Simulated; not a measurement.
**Calculated coordination and ⁴⁷Ti quadrupole coupling for Ti5Si3 under strain**

Cell: a COD entry, relaxed with PBE at fixed cell and then changed (z stretched by 2 %, ions relaxed).

```
Ti Si
1.0
     7.46500    0.00000    0.00000
    -3.73250    6.46488    0.00000
     0.00000    0.00000    5.26524
Ti Si
10 6
Direct
  0.33333 0.66667 0.00000
  0.66667 0.33333 0.50000
  0.66667 0.33333 0.00000
  0.33333 0.66667 0.50000
  0.25212 0.00000 0.25000
  0.25212 0.25212 0.75000
  0.00000 0.25212 0.25000
  0.74788 0.00000 0.75000
  0.74788 0.74788 0.25000
  0.00000 0.74788 0.75000
  0.60864 0.00000 0.25000
  0.60864 0.60864 0.75000
  0.00000 0.60864 0.25000
  0.39136 0.00000 0.75000
  0.39136 0.39136 0.25000
  0.00000 0.39136 0.75000
```

Atom numbers follow the list; atoms alike are taken as one site, whose name carries the number of the first.

The numbers come from a DFT calculation (PBE, plane waves and PAW, scalar-relativistic, 420 eV cutoff, Γ-centred 6×6×7 k-points, Fermi–Dirac smearing 0.05 eV).

Q(⁴⁷Ti) = 302.0 mb.

**Question.** Rank these Ti sites by |C_Q|, smallest first.
A. Ti5: 5 Si at 2.56–2.83 Å, 10 Ti at 3.13–3.26 Å
B. Ti1: 8 Ti at 2.63–3.13 Å, 6 Si at 2.65 Å

**Answer.** B (11.4 MHz, η = 0.00), A (31.0 MHz, η = 0.04).

An axis of threefold or higher order runs through Ti1, so V_zz lies along it and η is zero.

With no gap above 0.1 eV, as in a metal, the gradients converge slowly in k; expect changes of a tenth or more on a denser mesh.

The run behind this (16 atoms in its input) took 12 s (wall time) on 4 threads of AMD EPYC 9R45 (Zen 5), with a peak memory of 1.3 GiB. Command: `dft run input.yaml --threads 4 --pin off --max-ram 8192MiB --backend cpu --events-out ev --progress --plain --runs-dir out`. The host was shared with other jobs. The program was a development build.
